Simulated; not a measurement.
# Calculated with an electronic-structure code: HfPd, relaxation

Run with:

```bash
dft run input.yaml --threads 2 --pin off --max-ram 3584MiB --backend cpu --events-out ev --progress --plain --runs-dir out
```

Input:

```yaml
crystal:
  lattice:
    - [3.28098789, 0.0, 0.0]
    - [0.0, 3.28098789, 0.0]
    - [0.0, 0.0, 3.28098789]
  atoms:
    - { symbol: Pd, position: [0.5, 0.5, 0.5] }
    - { symbol: Hf, position: [0.0, 0.0, 0.0] }
  symmetry: { tolerance: 0.0003 }
kpoints:
  mp_grid: { grid: [10, 10, 10], shift: [0, 0, 0] }
magnetization:
  spin_polarized: false
scf:
  occupations: { method: fermi_dirac }
  lower_state_search: "off"
hamiltonian:
  pseudopotentials: { kind: paw }
  xc: r2scan
basis:
  ecutwfc: 500
  fft_grid_basis: typed
relax:
  max_steps: 60
  cell: { p_target: 0.0 }
output:
  forces: true
  stress: true
  eigenvalues: true
  bader: true
  populations: true
  elf: true
  write_potential: true
  volumetric_format: npy
  dos:
    e_range: [-12, 8]
    de: 0.05
    projected: { site_lists: { Hf: [Hf], Pd: [Pd] } }
checkpoint:
  read: saved_state
```

Origin of the cell: a known structure type with other elements, at an estimated volume, so it need not be a known compound.

The smearing width isn't typed, so it takes its default of 0.1 eV.

The saved state is a converged single point of the same cell.

Steps («new basis» is an SCF on plane waves selected anew at the same cell):

| step | ΔF (meV/atom) | max force component (eV/Å) | P (GPa) | volume (Å³) | SCF iterations | step was |
| --- | --- | --- | --- | --- | --- | --- |
| 1 | 0.0 | 0.000 | 4.27 | 35.32 | 6 | accepted |
| 2 | 25.9 | 0.000 | -8.44 | 38.40 | 9 | rejected |
| 3 | -5.3 | 0.000 | -0.41 | 36.30 | 11 | accepted |
| 4 | -5.4 | 0.000 | -0.02 | 36.21 | 5 | accepted |
| 5 | -5.8 | 0.000 | 0.00 | 36.21 | 7 | new basis |

Step 1, with forces in eV/Å:

```xyz
2
Lattice="3.281 0.000 0.000 0.000 3.281 0.000 0.000 0.000 3.281" Properties=species:S:1:pos:R:3:forces:R:3 pbc="T T T" step=1
Pd    1.640    1.640    1.640    0.000    0.000    0.000
Hf    0.000    0.000    0.000    0.000    0.000    0.000
```

Step 3, with forces in eV/Å:

```xyz
2
Lattice="3.311 0.000 0.000 0.000 3.311 0.000 0.000 0.000 3.311" Properties=species:S:1:pos:R:3:forces:R:3 pbc="T T T" step=3
Pd    1.656    1.656    1.656    0.000    0.000    0.000
Hf    0.000    0.000    0.000    0.000    0.000    0.000
```

Step 5, with forces in eV/Å:

```xyz
2
Lattice="3.308 0.000 0.000 0.000 3.308 0.000 0.000 0.000 3.308" Properties=species:S:1:pos:R:3:forces:R:3 pbc="T T T" step=5
Pd    1.654    1.654    1.654    0.000    0.000    0.000
Hf    0.000    0.000    0.000    0.000    0.000    0.000
```

```
Free energy lowered by                                                                 : 5.8 meV/atom
Volume change                                                                          : 2.53 %
Final pressure                                                                         : 0.00 GPa
Relaxation steps listed                                                                : 5
Formation energy (elements under the same functional, gases as molecules, uncorrected) : -0.601 eV/atom
```

Caveats: no moments, though an odd count or open d shells may carry them; no spin-orbit coupling, though heavy elements are present; the relaxation held the start's symmetry, so the end may be a saddle point.

Time: 42 s on 2 threads of Arm Neoverse N1, with other jobs on the host, peak memory 0.45 GiB, from a saved density.
